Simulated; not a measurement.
Method: DFT PBE, scalar-relativistic, plane waves, PAW. All cells share a 420 eV cutoff and Γ-centred k meshes spaced at most about 0.3 Å⁻¹ (about 0.25 or finer for metals, 2π included). No spin polarisation.

These are static total energies at zero pressure.

Question: Order these relaxed structures of HfAl₂N₃ by energy, lowest first, with the energy over the lowest of them.
A.

Space group P-3m1 (No. 164). a = 2.972 Å, b = 2.972 Å, c = 15.788 Å, α = 90.00°, β = 90.00°, γ = 120.00°
```
atom  site  symmetry       x       y       z
  Hf    2d       3m. 0.6667  0.3333  0.9132
  Al    2d       3m. 0.6667  0.3333  0.2585
  Al    2d       3m. 0.6667  0.3333  0.5805
   N    2c       3m. 0.0000  0.0000  0.6617
   N    1a      -3m. 0.0000  0.0000  0.0000
   N    2c       3m. 0.0000  0.0000  0.8208
   N    1b      -3m. 0.0000  0.0000  0.5000
```

B.

Space group P-3m1 (No. 164). a = 2.980 Å, b = 2.980 Å, c = 7.516 Å, α = 90.00°, β = 90.00°, γ = 120.00°
```tsv
atom	site	symmetry	x	y	z
Hf	1b	-3m.	0.0000	0.0000	0.5000
Al	2d	3m.	0.6667	0.3333	0.8436
N	2d	3m.	0.3333	0.6667	0.6944
N	1a	-3m.	0.0000	0.0000	0.0000
```

C.

Space group P6_3/mmc (No. 194). a = 2.965 Å, b = 2.965 Å, c = 15.778 Å, α = 90.00°, β = 90.00°, γ = 120.00°
```tsv
atom	site	symmetry	x	y	z
Hf	2d	-6m2	0.6667	0.3333	0.2500
Al	4f	3m.	0.6667	0.3333	0.5803
N	2a	-3m.	0.0000	0.0000	0.0000
N	4e	3m.	0.0000	0.0000	0.3415
```

D.

Space group P6_3mc (No. 186). a = 3.250 Å, b = 3.250 Å, c = 15.987 Å, α = 90.00°, β = 90.00°, γ = 120.00°
| atom | site | symmetry | x | y | z |
| --- | --- | --- | --- | --- | --- |
| Hf | 2b | 3m. | 0.6667 | 0.3333 | 0.5007 |
| Al | 2b | 3m. | 0.6667 | 0.3333 | 0.1730 |
| Al | 2b | 3m. | 0.6667 | 0.3333 | 0.8256 |
| N | 2b | 3m. | 0.6667 | 0.3333 | 0.2941 |
| N | 2b | 3m. | 0.6667 | 0.3333 | 0.6404 |
| N | 2b | 3m. | 0.6667 | 0.3333 | 0.9461 |

E.

Space group P3m1 (No. 156). a = 3.242 Å, b = 3.242 Å, c = 15.967 Å, α = 90.00°, β = 90.00°, γ = 120.00°
```
atom  site  symmetry       x       y       z
  Hf    1a       3m. 0.0000  0.0000  0.8252
  Hf    1c       3m. 0.6667  0.3333  0.0129
  Al    1a       3m. 0.0000  0.0000  0.1857
  Al    1a       3m. 0.0000  0.0000  0.4931
  Al    1c       3m. 0.6667  0.3333  0.3393
  Al    1c       3m. 0.6667  0.3333  0.6467
   N    1a       3m. 0.0000  0.0000  0.3060
   N    1a       3m. 0.0000  0.0000  0.6134
   N    1a       3m. 0.0000  0.0000  0.9599
   N    1c       3m. 0.6667  0.3333  0.1516
   N    1c       3m. 0.6667  0.3333  0.4596
   N    1c       3m. 0.6667  0.3333  0.7664
```

Answer: E (0 meV/atom), B (33 meV/atom), D (56 meV/atom), A (352 meV/atom), C (372 meV/atom). Counting N atoms around Al and Hf (those within 1.25 times the shortest such distance or 1.15 times the sum of covalent radii, 1.27 where that leaves under three): E has Hf 4, Al 4; B has Hf 6, Al 6; D has Hf 4, Al 4; A has Hf 6, Al 6; C has Hf 6, Al 6. All come from invented guesses.

The k mesh leaves some 4 meV/atom of noise in the energy of each metallic cell. These runs have no spin–orbit coupling, which can matter for Hf. Cells relaxed within their symmetry can be saddle points. Some structure types and database cells were kept out of the candidates from the start, so a known form may be missing.
